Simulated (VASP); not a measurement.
# BaTiO3 in VASP: single point with PBE+U

Aim: the single point of BaTiO3 with PBE+U.

Program: VASP 6.6.1. These are calculated values, not measurements. Logs are shortened: lines on timing, memory, paths and dates and some standing lists are left out, and cuts for length are marked.

**1. The slab as given**

The cell holds a slab with vacuum, 5 atoms: a = 3.994 Å, b = 4.075 Å, c = 12.857 Å, α = 90.00°, β = 90.00°, γ = 87.90°.

The cell was built by a generator and needn't be a form met in nature.

**2. Single point, PBE+U, collinear spin, zero start**

Input file INCAR:

```
SYSTEM = BaTiO3
PREC = Accurate
ENCUT = 520
EDIFF = 1E-6
ISMEAR = -1
SIGMA = 0.0137
LREAL = .FALSE.
LASPH = .TRUE.
NELM = 150
ALGO = Normal
ISIF = 2
LWAVE = .FALSE.
LCHARG = .FALSE.
ISPIN = 2
MAGMOM = 0 0 0 0 0
LORBIT = 11
LMAXMIX = 4
LDAU = .TRUE.
LDAUTYPE = 2
LDAUL = -1 2 -1
LDAUU = 0 2.83 0
LDAUJ = 0 0 0
LDAUPRINT = 1
GGA = PE
NBANDS = 32
```

Input file KPOINTS:

```
Automatic mesh
0
Gamma
  5 5 1
  0 0.5 0
```

Input file POSCAR:

```
BaTiO3
1.0
    3.9944840000      0.0000000000      0.0000000000
    0.1491540000      4.0723280000      0.0000000000
    0.0000000000      0.0000000000     12.8574450000
Ba Ti O
1 1 3
Direct
    0.9989140000      0.9766070000      0.0801620000
    0.5071250000      0.4783980000      0.2188300000
    0.9803650000      0.4840130000      0.2220110000
    0.5185660000      0.4844820000      0.0737420000
    0.5084220000      0.9857030000      0.2265120000
```

Potentials or basis: VASP PAW PBE potentials, release 64 (Ba_sv, Ti_sv, O).

Command:

```bash
$ cat potpaw_PBE.64/Ba_sv/POTCAR potpaw_PBE.64/Ti_sv/POTCAR potpaw_PBE.64/O/POTCAR > POTCAR
$ mpirun -np 1 vasp_std > vasp.out
```

OUTCAR:

```text
SYSTEM = BaTiO3
   PREC = Accurate
   ENCUT = 520
   EDIFF = 1E-6
   ISMEAR = -1
   LREAL = .FALSE.
   LASPH = .TRUE.
   NELM = 150
   ISIF = 2
   ISPIN = 2
   LORBIT = 11
   GGA = PE

 ion  position               nearest neighbor table
   1  0.999  0.977  0.080-   3 2.72   5 2.72   3 2.76   4 2.77   5 2.77   4 2.83   4 2.83   4 2.99
                             2 3.31   2 3.33   2 3.38   2 3.43
   2  0.507  0.478  0.219-   4 1.87   3 1.89   5 2.01   5 2.07   3 2.10   1 3.31   1 3.33   1 3.38
                             1 3.43
   3  0.980  0.484  0.222-   2 1.89   2 2.10   1 2.72   1 2.76
   4  0.519  0.484  0.074-   2 1.87   1 2.77   1 2.83   1 2.83   1 2.99
   5  0.508  0.986  0.227-   2 2.01   2 2.07   1 2.72   1 2.77

  LATTYP: Found a simple monoclinic cell.
 ALAT       =     3.9944840000
 B/A-ratio  =     3.2187999752
 C/A-ratio  =     1.0201714561
 COS(beta)  =    -0.0366016826

  Lattice vectors:

 A1 = (   3.9944840000,   0.0000000000,   0.0000000000)
 A2 = (   0.0000000000,   0.0000000000,  12.8574450000)
 A3 = (  -0.1491540000,  -4.0723280000,   0.0000000000)

Analysis of symmetry for initial positions (statically):
=====================================================================
 Subroutine PRICEL returns:
 Original cell was already a primitive cell.

 Routine SETGRP: Setting up the symmetry group for a
 simple monoclinic supercell.

 Subroutine GETGRP returns: Found  1 space group operations
 (whereof  1 operations were pure point group operations)
 out of a pool of  4 trial point group operations.

The static configuration has the point symmetry C_1 .

Analysis of symmetry for dynamics (positions and initial velocities):
=====================================================================
 Subroutine PRICEL returns:
 Original cell was already a primitive cell.

 Routine SETGRP: Setting up the symmetry group for a
 simple monoclinic supercell.

 Subroutine GETGRP returns: Found  1 space group operations
 (whereof  1 operations were pure point group operations)
 out of a pool of  4 trial point group operations.

The dynamic configuration has the point symmetry C_1 .

Analysis of structural, dynamic, and magnetic symmetry:
=====================================================================
 Subroutine PRICEL returns:
 Original cell was already a primitive cell.

 Routine SETGRP: Setting up the symmetry group for a
 simple monoclinic supercell.

 Subroutine GETGRP returns: Found  1 space group operations
 (whereof  1 operations were pure point group operations)
 out of a pool of  4 trial point group operations.

The overall configuration has the point symmetry C_1 .

 Subroutine INISYM returns: Found  1 space group operations
 (whereof  1 operations are pure point group operations),
 and found     1 'primitive' translations

----------------------------------------------------------------------------------------

                                     Primitive cell

  volume of cell :     209.1501

  direct lattice vectors                    reciprocal lattice vectors
     3.994484000  0.000000000  0.000000000     0.250345226 -0.009169200  0.000000000
     0.149154000  4.072328000  0.000000000     0.000000000  0.245559788  0.000000000
     0.000000000  0.000000000 12.857445000     0.000000000  0.000000000  0.077775950

  length of vectors
     3.994484000  4.075058559 12.857445000     0.250513086  0.245559788  0.077775950

  position of ions in fractional coordinates (direct lattice)
     0.998914000  0.976607000  0.080162000
     0.507125000  0.478398000  0.218830000
     0.980365000  0.484013000  0.222011000
[... 90 lines left out ...]
     AMIX_MAG =   1.60;   BMIX_MAG =  1.00
  volume/ion in A,a.u.               =      41.83       282.28
  Fermi-wavevector in a.u.,A,eV,Ry     =   0.943211  1.782410 12.104378  0.889647
  Thomas-Fermi vector in A             =   2.070896
   LORBIT       =     11    0 simple, 1 ext, 2 COOP (PROOUT), +10 PAW based schemes
 LDA+U is selected, type is set to LDAUTYPE =  2
   angular momentum for each species LDAUL =    -1    2   -1
   U (eV)           for each species LDAUU =   0.0  2.8  0.0
   J (eV)           for each species LDAUJ =   0.0  0.0  0.0
   GGA     = PE    functional components
   LHFCALC =     F    Hartree Fock is set to
   AEXX    =    0.0000 exact exchange contribution
   IVDW    =     0    specifies the selected vdW correction
   LEPSILON=     F    determine dielectric tensor
   LRPA    =     F    only Hartree local field effects (RPA)
 spin polarized calculation
  energy-cutoff  :      520.00
  volume of cell :      209.15
 maximum number of plane-waves:      5654
 NGX is ok and might be reduce to    30
   NGX = 15   NGY = 15   NGZ = 47

 number of electron      39.9999998 magnetization       0.0000000

atom =   2  type =  2  l = 2

 onsite density matrix

spin component  1

  0.1178 -0.0025 -0.0031  0.0002 -0.0032
 -0.0025  0.1146 -0.0029 -0.0002  0.0015
 -0.0031 -0.0029  0.2565 -0.0021 -0.0090
  0.0002 -0.0002 -0.0021  0.1177  0.0043
 -0.0032  0.0015 -0.0090  0.0043  0.2417

spin component  2

  0.1178 -0.0025 -0.0031  0.0002 -0.0032
 -0.0025  0.1146 -0.0029 -0.0002  0.0015
 -0.0031 -0.0029  0.2565 -0.0021 -0.0090
  0.0002 -0.0002 -0.0021  0.1177  0.0043
 -0.0032  0.0015 -0.0090  0.0043  0.2417

 occupancies and eigenvectors

  o =  0.1132  v =  0.4839  0.8740  0.0289  0.0326  0.0025  0.0000  0.0000  0.0000  0.0000  0.0000      0.0000  0.0000  0.0000  0.0000  0.0000  0.0000  0.0000  0.0000  0.0000  0.0000
  o =  0.1132  v =  0.0000  0.0000  0.0000  0.0000  0.0000  0.4839  0.8740  0.0289  0.0326  0.0025      0.0000  0.0000  0.0000  0.0000  0.0000  0.0000  0.0000  0.0000  0.0000  0.0000
  o =  0.1175  v =  0.2118 -0.0809 -0.0089 -0.9731  0.0398  0.0000  0.0000  0.0000  0.0000  0.0000      0.0000  0.0000  0.0000  0.0000  0.0000  0.0000  0.0000  0.0000  0.0000  0.0000
  o =  0.1175  v =  0.0000  0.0000  0.0000  0.0000  0.0000  0.2118 -0.0808 -0.0089 -0.9731  0.0398      0.0000  0.0000  0.0000  0.0000  0.0000  0.0000  0.0000  0.0000  0.0000  0.0000
  o =  0.1191  v =  0.0000  0.0000  0.0000  0.0000  0.0000 -0.8483  0.4786 -0.0134 -0.2252 -0.0212      0.0000  0.0000  0.0000  0.0000  0.0000  0.0000  0.0000  0.0000  0.0000  0.0000
  o =  0.1191  v = -0.8483  0.4785 -0.0134 -0.2252 -0.0212  0.0000  0.0000  0.0000  0.0000  0.0000      0.0000  0.0000  0.0000  0.0000  0.0000  0.0000  0.0000  0.0000  0.0000  0.0000
  o =  0.2377  v =  0.0000  0.0000  0.0000  0.0000  0.0000 -0.0350  0.0017  0.4298  0.0252  0.9019      0.0000  0.0000  0.0000  0.0000  0.0000  0.0000  0.0000  0.0000  0.0000  0.0000
  o =  0.2377  v = -0.0350  0.0017  0.4298  0.0252  0.9019  0.0000  0.0000  0.0000  0.0000  0.0000      0.0000  0.0000  0.0000  0.0000  0.0000  0.0000  0.0000  0.0000  0.0000  0.0000
  o =  0.2609  v =  0.0000  0.0000  0.0000  0.0000  0.0000  0.0093  0.0224 -0.9023  0.0259  0.4296      0.0000  0.0000  0.0000  0.0000  0.0000  0.0000  0.0000  0.0000  0.0000  0.0000
  o =  0.2609  v =  0.0093  0.0224 -0.9023  0.0259  0.4296  0.0000  0.0000  0.0000  0.0000  0.0000      0.0000  0.0000  0.0000  0.0000  0.0000  0.0000  0.0000  0.0000  0.0000  0.0000

 number of electron      39.9999998 magnetization      -0.0000000

 Free energy of the ion-electron system (eV)
  ---------------------------------------------------
  ext. energy  EPLUGINS =         0.00000000
  ---------------------------------------------------
  free energy    TOTEN  =       -36.41516403 eV

  energy without entropy =      -36.41516403  energy(sigma->0) =      -36.41516403

 E-fermi :  -1.1817     XC(G=0):  -4.5199

 val. band max:       -1.4987587118   @ k =   0.4000   0.5000   0.0000
 cond. band min:       0.7990911723   @ k =   0.0000   0.1000   0.0000
 fundamental gap:      2.2978498841
 Fermi energy:        -1.1816719692

 spin component 1

 k-point     1 :       0.0000    0.1000    0.0000
  band No.  band energies     occupation
      1     -59.0748      1.00000
      2     -35.4222      1.00000
      3     -35.2286      1.00000
      4     -35.1826      1.00000
      5     -27.5601      1.00000
      6     -18.3995      1.00000
[... 444 lines left out ...]
     31       6.2299      0.00000
     32       6.5792      0.00000
 Fermi energy:        -1.1816719692

 spin component 2

 k-point     1 :       0.0000    0.1000    0.0000
  band No.  band energies     occupation
      1     -59.0748      1.00000
      2     -35.4222      1.00000
      3     -35.2286      1.00000
      4     -35.1826      1.00000
      5     -27.5601      1.00000
      6     -18.3995      1.00000
[... 444 lines left out ...]
     31       6.2299      0.00000
     32       6.5792      0.00000

------------------------ aborting loop because EDIFF is reached ----------------------------------------

  FORCE on cell =-STRESS in cart. coord.  units (eV):
  Direction    XX          YY          ZZ          XY          YZ          ZX
  --------------------------------------------------------------------------------------
  -------------------------------------------------------------------------------------
  Total       -1.2277450     -3.7221565     -0.6598757     -1.6518736     -0.0423101      0.8573958
  in kB       -9.4050400    -28.5132745     -5.0549238    -12.6540425     -0.3241129      6.5680104
  external PRESSURE =     -14.3244127 kB  Pullay stress =       0.0000000 kB

 VOLUME and BASIS-vectors are now :
 -----------------------------------------------------------------------------
  energy-cutoff  :      520.00
  volume of cell :      209.15
      direct lattice vectors                 reciprocal lattice vectors
     3.994484000  0.000000000  0.000000000     0.250345226 -0.009169200  0.000000000
     0.149154000  4.072328000  0.000000000     0.000000000  0.245559788  0.000000000
     0.000000000  0.000000000 12.857445000     0.000000000  0.000000000  0.077775950

 POSITION                                       TOTAL-FORCE (eV/Angst)
 -----------------------------------------------------------------------------------
      4.13581      3.97706      1.03068         0.062191      0.048249      0.289648
      2.09706      1.94819      2.81359        -0.012382     -0.072168     -1.003000
      3.98824      1.97106      2.85449         0.973723     -0.058764      0.571427
      2.14367      1.97297      0.94813        -0.523770     -0.019489      0.026295
      2.17791      4.01411      2.91237        -0.499762      0.102171      0.115631
 -----------------------------------------------------------------------------------
    total drift:                               -0.000285      0.000852     -0.000006

  FREE ENERGIE OF THE ION-ELECTRON SYSTEM (eV)
  ---------------------------------------------------
  free  energy   TOTEN  =       -36.4151640282 eV

  energy  without entropy=      -36.4151640282  energy(sigma->0) =      -36.41516403

 total charge

# of ion       s       p       d       tot
------------------------------------------
    1        2.008   5.610   0.343   7.961
    2        2.219   6.232   1.670  10.122
    3        1.566   3.454   0.000   5.019
    4        1.568   3.416   0.000   4.984
    5        1.561   3.430   0.000   4.991
--------------------------------------------------
tot          8.922  22.140   2.014  33.076

 magnetization (x)

# of ion       s       p       d       tot
------------------------------------------
    1        0.000  -0.000  -0.000   0.000
    2       -0.000  -0.000  -0.000  -0.000
    3       -0.000   0.000   0.000   0.000
    4       -0.000   0.000   0.000   0.000
    5        0.000   0.000   0.000   0.000
--------------------------------------------------
tot         -0.000   0.000  -0.000   0.000
```

Wall time 4.3 min (1 thread of Intel Xeon Platinum 8488C (Sapphire Rapids), shared host); peak memory 0.42 GiB.

What came out:

```yaml
Free_energy: -36.4152 eV
Largest_force: 1.131 eV/Å
Band_gap_on_the_k_mesh: 2.30 eV, indirect (least direct gap 2.83 eV)
Net_moment: 0.00 μB per cell
Valence_electrons_inside_the_program's_atomic_spheres: Ba 7.96; Ti 10.12; O 5.02, 4.98, 4.99
```

Forces on the atoms (eV/Å):
```
Ba   0.062  0.048  0.290
Ti  -0.012 -0.072 -1.003
O    0.974 -0.059  0.571
O   -0.524 -0.019  0.026
O   -0.500  0.102  0.116
```

Levels at points of the mesh, in eV from the valence-band top:
Spin up:
```csv
k point,band 16,band 17,band 18,band 19,band 20,band 21,band 22,band 23,band 24,band 25
"(0.00, 0.50, 0.00)",-1.99,-1.64,-1.41,-1.38,-0.76,2.79,3.50,3.54,3.65,4.22
```
Spin down:
| k point | band 17 | band 18 | band 19 | band 20 | band 21 | band 22 | band 23 | band 24 |
| --- | --- | --- | --- | --- | --- | --- | --- | --- |
| (0.00, 0.50, 0.00) | -1.64 | -1.41 | -1.38 | -0.76 | 2.79 | 3.50 | 3.54 | 3.65 |

Eigenvalues of the final occupation matrices:
```
    site  spin  trace               eigenvalues
site 2 d     1   0.85  0.11 0.12 0.12 0.24 0.26
site 2 d     2   0.85  0.11 0.12 0.12 0.24 0.26
```

Caveat: spin-orbit coupling is left out, which moves the levels of the heavy elements. The state reached can hang on the start; a lower one may exist.
